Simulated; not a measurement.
Input

```yaml
crystal:
  lattice:
    - [-2.0287155323, 2.0287155323, 2.0287155323]
    - [2.0287155323, -2.0287155323, 2.0287155323]
    - [2.0287155323, 2.0287155323, -2.0287155323]
  atoms:
    - { symbol: Na, position: [0.0, 0.0, 0.0] }
hamiltonian:
  xc: lda
  pseudopotentials:
    kind: paw
    paw:
      Na: "pseudopotentials/Na.paw"
basis:
  ecutwfc: 420
  fft_grid_basis: typed
kpoints:
  mp_grid: { grid: [11, 11, 11], shift: [0, 0, 0] }
magnetization:
  spin_polarized: false
scf:
  occupations: { method: cold, width: 0.01 }
  lower_state_search: "off"
output:
  stress: true
```

Output

```
Warning: the record states the generating functional pbe (its physics header spells it `PBE`), which answers neither for hamiltonian.xc's functional nor for the lda family's — results may be inconsistent (PPs are generated against a specific XC)
Engine: dft, x86_64-unknown-linux-gnu
Pseudopotentials: kind: paw
Pseudopotential: Na, paw, valence charge 9, recommended cutoff 420 eV (normal) 
Functional definition: SPW92
  exchange = slater_x
  correlation = pw_c
Crystal: 1 atoms, lattice volume = 33.398 Å³
Basis set: ecut = 420 eV, 627 PW (Γ)
Bands: 9, of which v1, the nominal top of the filled ones, is band 5 counted from 1 (4 counted from 0)
Symmetry: 48 space group operations
Space group: Im-3m (ITA 229), of the structure as read, at distance tolerance 3.2e-5 Å
k-points: 56 of 1331
Non-local potential: Na, projectors of the file, l = 0: 3, l = 1: 2, l = 2: 1
PAW form: soft (Blöchl's): semilocal exchange-correlation on the pseudo side does not see the compensation charge
PAW frozen core: Na, regenerated for the run's functional, and the local potential with it (the file was generated under x = pbe(κ = 0.804, μ = 0.2195149727645171), c = pbe(β = 0.06672455060314922))
PAW one-centre angular grid: Na, 110 points (default); XC on 64 Gauss nodes
Initial density: superposition of atomic densities (neutral atoms: chi_scale 0, normalization atom), corrected by the library's trained network
Initial wavefunctions: pseudopotential atomic-orbital guess
Functional: x = slater, c = lda
SCF iter   1: F=—  HF=-1466.613891 eV  |F-HF|=—  |Δ(HF+E_count)|=         —  Δρ=5.60e-3  dr2=4.28e-3  ethr=1.77e-3  ⟨swp⟩=5.9  Hψ=3408  notcnv=0
SCF iter   2: F=—  HF=-1466.610272 eV  |F-HF|=—  |Δ(HF+E_count)|=   3.62e-3  S|Δr|=    0.00e0  Δρ=7.34e-4  dr2=8.19e-5  ethr=4.76e-5  ⟨swp⟩=2.3  Hψ=1443  notcnv=0  defer=28
SCF iter   3: F=—  HF=-1466.610266 eV  |F-HF|=—  |Δ(HF+E_count)|=   6.03e-6  S|Δr|=    0.00e0  Δρ=1.22e-4  dr2=5.97e-6  ethr=9.10e-7  ⟨swp⟩=2.3  Hψ=759  notcnv=0  defer=28
SCF iter   4: F=-1466.610272 eV  HF=-1466.610272 eV  |F-HF|=3.19e-8  |Δ(HF+E_count)|=   5.79e-6  S|Δr|=    0.00e0  Δρ=1.49e-5  dr2=3.33e-8  ethr=1.11e-9  ⟨swp⟩=3.0  Hψ=1732  notcnv=0
SCF 1 converged in 4 iterations: F = -1466.610272 eV  dr2 = 3.33e-8
SCF converged after 4 iterations
Stability not checked: this state was not tested for a lower state beside it, because cold or Methfessel-Paxton smearing, or corrected tetrahedra, fill the levels in a way that the test cannot read (fill_not_monotonic; see scf.lower_state_search)
Free energy (F): -1466.610272 eV
Harris-Foulkes:  -1466.610272 eV  (|F-HF|=3.19e-8)
Internal energy: -1466.610228 eV  (E = F + TS)
E sigma→0 (E₀):  -1466.610257 eV
Entropy (-TS):   -0.000044 eV (-0.044 meV/atom)
Fermi energy:    1.999539 eV
--- Per-component energies (eV) ---
  E_band       = -237.411554
  E_kinetic    = 120.236897
  E_local      = -1411.727965  (includes V_loc(G=0)·N_el)
  E_nonlocal   = 116.666647
  E_hartree    = 513.281689
  E_xc         = -37.460611
  E_vxc        = -48.742535  (∫ρ·V_xc dr)
  E_paw        = -244.670805  (= ΣΔE_a)
  E_vpaw       = -40.413099  (= ΣTr[D̂ρ^β])
  E_aug_tail   = -0.000012  (compensation charges beyond the density's cutoff)
  E_ewald      = -523.076957
  E_core_change = 0.140890  (= ΣΔE_core)
  E_smearing   = -0.000044  (= −TS)
  E_closure    = -0.000000  (closes the sum)
  Σ components = -1466.610272   (vs F -1466.610272, Δ=0.00e0)
--- Stress (GPa, compression-positive) ---
       -0.041455      -0.000000       0.000000
       -0.000000      -0.041455       0.000000
        0.000000       0.000000      -0.041455
  P = ⅓ Tr σ = -0.0415 GPa (-0.415 kbar)
```

Command:

```sh
dft run input.yaml --threads 2 --pin off --max-ram 5120MiB --backend cpu --events-out ev --progress --plain --runs-dir out
```

On 2 threads of AMD EPYC 9R45 (Zen 5) (shared host) this took about 0.21 s of wall time and 0.32 s of CPU time, with 0.32 GiB at the peak.
